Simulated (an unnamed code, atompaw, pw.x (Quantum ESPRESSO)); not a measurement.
## iridium (Ir): does the PAW (atompaw) potential hold in the solid?

iridium, PAW, made with atompaw 4.2.0.5 (PBE, scalar-relativistic). Core [Kr] 4d10 4f14, reference 5s2 5p6 5d7 6s2 6p0. Waves: 5s (bound): rc 1.45 bohr; 6s (bound): rc 2.45 bohr; 5p (bound): rc 1.80 bohr; 6p (bound, empty): rc 2.45 bohr; 5d (bound): rc 2.45 bohr; 5d channel at 2.25 Ry: rc 2.45 bohr. Local part: bessel scheme, radius 1.95 bohr. Core correction: smooth core density matched at 2.40 bohr. Augmentation charge: sinc compensation charge, radius 2.45 bohr; PAW radius 2.45 bohr; waves and projectors: custom rrkj vanderbiltortho.

Crystal test: diamond Ir in pw.x 7.5, no spin, 8³ k-points, Fermi–Dirac smearing 0.01 Ry, cutoffs 60/600 Ry. The reference is all-electron LAPW (unnamed code) with the same functional, mesh and smearing; V0 and B0 come from Birch–Murnaghan fits to the pressures at five volumes. Errors are pseudo minus all-electron; Δ is the rms difference of the E(V) curves that follow from these fits, minima aligned, over ±6 % about the mean V0. Mesh and smearing are coarse, so the numbers serve the comparison and aren't converged zero-temperature values; the lattice is a test structure that the element need not adopt.

```
V (Å³/atom)  P all-electron (GPa)  P pseudo (GPa)
     20.480                 11.23           14.25
     21.019                  5.43            8.05
     21.558                  0.45            2.82
     22.097                 -3.84           -1.73
     22.636                 -7.51           -5.63
```

All-electron: a0 = 5.571 Å (V0 = 21.61 Å³/atom), B0 = 182.3 GPa.

Pseudopotential: mean pressure error (GPa): +2.40; a0 (Å): 5.594; a0 error (%): +0.41; B0 error (%): -0.7; Δ (meV/atom): 10.9. The largest radius (2.45 bohr) exceeds half the bond length (2.28 bohr), so the spheres overlap, which is one possible source of error among others.

Question: At the middle volume, how do free energy and pressure move when the wave cutoff is lowered (ecutrho held at 600 Ry)?

Answer:

| cutoff (Ry) | shift of F (meV/atom) | shift of P (GPa) |
| --- | --- | --- |
| 27 | +136.5 | -3.51 |
| 36 | +63.8 | -1.24 |
| 48 | +7.4 | -0.14 |

Input at the middle volume:

```
&control
  calculation='scf', prefix='x', pseudo_dir='./', outdir='./tmp', tstress=.true., disk_io='none'
/
&system
  ibrav=0, nat=2, ntyp=1, ecutwfc=60, ecutrho=600, nbnd=27,
  occupations='smearing', smearing='fd', degauss=0.01
/
&electrons
  conv_thr=1e-09, mixing_beta=0.4, electron_maxstep=70
/
ATOMIC_SPECIES
Ir 1.0 Ir.UPF
CELL_PARAMETERS angstrom
  0.00000000 2.78314707 2.78314707
  2.78314707 0.00000000 2.78314707
  2.78314707 2.78314707 0.00000000
ATOMIC_POSITIONS crystal
Ir 0.0000 0.0000 0.0000
Ir 0.2500 0.2500 0.2500
K_POINTS automatic
8 8 8 0 0 0
```

```bash
pw.x < Ir.scf.in > Ir.scf.out
```

Lines of the output:

```
Message from routine setup:
     using ibrav=0 with symmetry is DISCOURAGED, use correct ibrav instead
     lattice parameter (alat)  =       7.4379  a.u.
     unit-cell volume          =     290.9612 (a.u.)^3
     number of electrons       =        34.00
     number of Kohn-Sham states=           27
     kinetic-energy cutoff     =      60.0000  Ry
     charge density cutoff     =     600.0000  Ry
     scf convergence threshold =      1.0E-09
     Exchange-correlation= SLA PW PBX PBC
     number of k points=    29  Fermi-Dirac smearing, width (Ry)=  0.0100
     iteration #  1     ecut=    60.00 Ry     beta= 0.40
     total energy              =   -1747.38654670 Ry
     estimated scf accuracy    <       0.03013115 Ry
     iteration #  2     ecut=    60.00 Ry     beta= 0.40
     total energy              =   -1747.38346673 Ry
     estimated scf accuracy    <       0.00906923 Ry
     iteration #  3     ecut=    60.00 Ry     beta= 0.40
     total energy              =   -1747.38397592 Ry
     estimated scf accuracy    <       0.00002467 Ry
     iteration #  4     ecut=    60.00 Ry     beta= 0.40
     total energy              =   -1747.38400504 Ry
     estimated scf accuracy    <       0.00001030 Ry
     iteration #  5     ecut=    60.00 Ry     beta= 0.40
     total energy              =   -1747.38400480 Ry
     estimated scf accuracy    <       0.00000961 Ry
     iteration #  6     ecut=    60.00 Ry     beta= 0.40
     total energy              =   -1747.38400742 Ry
     estimated scf accuracy    <       0.00000083 Ry
     iteration #  7     ecut=    60.00 Ry     beta= 0.40
     total energy              =   -1747.38400748 Ry
     estimated scf accuracy    <       0.00000007 Ry
     iteration #  8     ecut=    60.00 Ry     beta= 0.40
     total energy              =   -1747.38400749 Ry
     estimated scf accuracy    <          2.1E-09 Ry
     iteration #  9     ecut=    60.00 Ry     beta= 0.40
     total energy              =   -1747.38400748 Ry
     estimated scf accuracy    <          2.7E-09 Ry
     iteration # 10     ecut=    60.00 Ry     beta= 0.40
     the Fermi energy is    14.8632 ev
!    total energy              =   -1747.38400749 Ry
     estimated scf accuracy    <          1.3E-11 Ry
     smearing contrib. (-TS)   =      -0.00947368 Ry
     convergence has been achieved in  10 iterations
          total   stress  (Ry/bohr**3)                   (kbar)     P=       28.16
     Message from routine punch:
     Nothing written, as per user request (disk_io='none')
```

The run at the middle volume (29 k-points, 10 iterations) took about 45 s on one core of a shared host (Intel(R) Xeon(R) Platinum 8488C, 96 threads, 744 GiB, load 63).
